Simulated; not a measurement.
# Forms of Lu₃AlN₄: one energy to predict

All numbers below come from DFT PBE, scalar-relativistic, plane waves, PAW. All cells share a 420 eV cutoff and Γ-centred k meshes spaced about 0.3 Å⁻¹ or finer (0.25 for metals, 2π included). No spin polarisation.

These are static total energies at zero pressure. Rows are sorted by volume; energies count from the lowest form computed. Coordination counts N atoms around Al and Lu (those within 1.25 times the shortest such distance or 1.15 times the sum of covalent radii; a plus sign parts nearer from farther groups; the shortest distance is added where it is long for a bond).

```
row    form    source  atoms           coordination  V (Å³/atom)  gap on mesh (eV)  ΔE (meV/atom)
  1    R-3m  invented      8             Lu 6, Al 6         12.3              0.20              0
  2  I4/mmm  invented      8           Lu 6, Al 2+4         12.5              0.34             71
  3  P4/mmm  invented      8           Lu 6, Al 2+4         12.6              0.09             53
  4    Pmm2  invented      8           Lu 6, Al 1+4         12.6              0.38             36
  5   Pm-3m  invented      8  Lu 6, Al 6 from 2.3 Å         12.6                 0              ?
```

The cell of row 5:

```
Lu Al N
1.0
     4.65518    0.00000    0.00000
     0.00000    4.65518    0.00000
     0.00000    0.00000    4.65518
Lu Al N
3 1 4
Cartesian
  0.0000 0.0000 2.3276
  0.0000 2.3276 0.0000
  2.3276 0.0000 0.0000
  2.3276 2.3276 2.3276
  0.0000 0.0000 0.0000
  2.3276 2.3276 0.0000
  2.3276 0.0000 2.3276
  0.0000 2.3276 2.3276
```

Question: Estimate the missing energy, and say where the row ranks.

Answer: 101 meV/atom, which puts it above row 2, the highest in the table. Counting N atoms around Al and Lu, row 5 has Lu 6, Al 6 from 2.3 Å and the lowest form (row 1) has Lu 6, Al 6.

An observed structure of this formula, if there is one, may be missing.

Kohn–Sham gaps at this level usually fall short of measured ones. The zero gap of Pm-3m may come from the functional, which often closes small gaps, or the cell may be a true semimetal. Cells relaxed within their symmetry can be saddle points. Some structure types and database cells were kept out of the candidates from the start, so a known form may be missing.

Timing: 10 of the runs behind this (PBE cell relaxation; inputs of 8 atoms) took 26 s to 7.6 min of wall time each (median 1.7 min), on one thread of AMD EPYC 7R43 (Zen 3). Launch command: `dft run input.yaml --threads 1 --pin off --max-ram 2560MiB --backend cpu --events-out ev --progress --plain --runs-dir out`. The hosts were shared, and the program was a development build.
